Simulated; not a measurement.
Input and command of a calculation (plane waves; scalar-relativistic PAW potentials unless the input names others):

```yaml
crystal:
  lattice:
    - [-2.7008702397, 2.7008702397, 3.4136851411]
    - [2.7008702397, -2.7008702397, 3.4136851411]
    - [2.7008702397, 2.7008702397, -3.4136851411]
  atoms:
    - { symbol: Ga, position: [0.0, 0.0, 0.0] }
    - { symbol: I, position: [0.75, 0.25, 0.5] }
    - { symbol: I, position: [0.25, 0.75, 0.5] }
basis:
  ecutwfc: 420
kpoints:
  mp_grid: { grid: [12, 12, 12] }
hamiltonian:
  xc: pbe
scf:
  occupations: { method: gaussian, width: 0.1 }
  max_iter: 75
output:
  forces: true
  eigenvalues: true
  stress: true
relax:
  adjacent_minimum: "off"
  f_tol: 0.01
  max_steps: 1
  cell: { stress_tol: 0.05 }
```

```bash
dft run input.yaml --threads 1 --pin off --max-ram 2560MiB --backend cpu --events-out ev --progress --plain --runs-dir out
```

Abridged log:
```
Basis set: ecut = 420 eV, 1971 PW (Γ), exchange–correlation on 72×72×72 points (8 copies of the dense FFT grid, shifted against one another)
Bands: 29, of which v1, the nominal top of the filled ones, is band 24 counted from 1 (23 counted from 0)
Symmetry: 16 space group operations
k-points: 163 of 1728
SCF iter   1: F=—  HF=-18808.930696 eV  |F-HF|=—  |Δ(HF+E_count)|=         —  Δρ=2.79e-3  dr2=1.18e-2  ethr=1.77e-3  ⟨swp⟩=7.4  Hψ=22045  notcnv=0
SCF iter   2: F=—  HF=-18808.927332 eV  |F-HF|=—  |Δ(HF+E_count)|=   3.36e-3  Δρ=1.57e-3  dr2=3.24e-3  ethr=2.50e-5  ⟨swp⟩=2.4  Hψ=9054  notcnv=0  defer=9
SCF iter   3: F=—  HF=-18808.927002 eV  |F-HF|=—  |Δ(HF+E_count)|=   3.30e-4  Δρ=7.20e-4  dr2=6.27e-4  ethr=6.88e-6  ⟨swp⟩=3.0  Hψ=8558  notcnv=0  defer=9
SCF iter   4: F=—  HF=-18808.926574 eV  |F-HF|=—  |Δ(HF+E_count)|=   4.28e-4  Δρ=4.21e-4  dr2=7.03e-5  ethr=1.33e-6  ⟨swp⟩=2.1  Hψ=7901  notcnv=0  defer=9
SCF iter   5: F=—  HF=-18808.926547 eV  |F-HF|=—  |Δ(HF+E_count)|=   2.66e-5  Δρ=1.10e-4  dr2=2.11e-5  ethr=1.50e-7  ⟨swp⟩=2.1  Hψ=7006  notcnv=0  defer=9
SCF iter   6: F=—  HF=-18808.926546 eV  |F-HF|=—  |Δ(HF+E_count)|=   1.58e-6  Δρ=4.03e-5  dr2=1.94e-6  ethr=4.49e-8  ⟨swp⟩=2.0  Hψ=6598  notcnv=0  defer=9
SCF iter   7: F=—  HF=-18808.926547 eV  |F-HF|=—  |Δ(HF+E_count)|=   8.39e-7  Δρ=7.42e-6  dr2=4.03e-8  ethr=4.12e-9  ⟨swp⟩=2.0  Hψ=6745  notcnv=0  defer=9
SCF iter   8: F=—  HF=-18808.926547 eV  |F-HF|=—  |Δ(HF+E_count)|=   2.12e-8  Δρ=1.10e-6  dr2=1.54e-9  ethr=8.58e-11  ⟨swp⟩=3.0  Hψ=8602  notcnv=0  defer=9
SCF iter   9: F=-18808.926547 eV  HF=-18808.926547 eV  |F-HF|=7.28e-12  |Δ(HF+E_count)|=  5.60e-10  Δρ=1.40e-7  dr2=2.00e-11  ethr=1.00e-12  ⟨swp⟩=10.6  Hψ=29779  notcnv=0
SCF 1 converged in 9 iterations: F = -18808.926547 eV  dr2 = 2.00e-11
relax step   1: F+E_penalty+E_count = -18808.92654677 eV  Δ(F+E_penalty+E_count) = +0.000e0 eV  max|allowed force component| = 2.891e-18 eV/Å  Δτ_max = 0.0000 Å  P = +3.392 GPa  Ω = 99.607 Å³  (9 SCF iters, accepted)
Step failed. What follows is not a result of the run: it is the report of the last solve that finished, which converged after 9 SCF iterations.
Free energy (F): -18808.926547 eV
Harris-Foulkes:  -18808.926547 eV  (|F-HF|=7.28e-12)
Internal energy: -18808.911862 eV  (E = F + TS)
E sigma→0 (E₀):  -18808.919205 eV
Entropy (-TS):   -0.014684 eV (-4.895 meV/atom)
Fermi energy:    6.571451 eV
--- Forces (eV/Å), atoms counted from 1 ---
  atom   1  Ga     0.00000000     0.00000000     0.00000000
  atom   2  I      0.00000000     0.00000000     0.00000000
  atom   3  I      0.00000000     0.00000000     0.00000000
--- Stress (GPa, compression-positive) ---
        4.464380       0.000000       0.000000
        0.000000       4.464380       0.000000
        0.000000       0.000000       1.247182
  P = ⅓ Tr σ = 3.3920 GPa (33.920 kbar)
End of that report.
this run last wrote the structure of step 1 to <dir>
```

Question: Find the fault.

Answer: The fault is too few relaxation steps (relax.max_steps: 80 → 1, the first being the value of the sound run). Setting it back cures it. The log, from which this was withheld above, says: «Error: variable-cell relaxation did not converge after 1 steps: max|allowed force component| = 2.89e-18 eV/Å (threshold 1.0e-2), largest principal stress residual = 4.46e0 GPa on the free part of the cell (threshold 5.0e-2). Raise `relax.max_steps` over both its present limit and 1, loosen the thresholds …» The run stopped without converging. A reference run from the same start on usual settings converged, and the end of its own relaxation has pressure 0.00 GPa, largest force 0.000 eV/Å, no gap on the mesh.

Time: 17 s on 1 thread of Intel(R) Xeon(R) 6975P-C (Granite Rapids), with other jobs on the host, peak memory 0.64 GiB.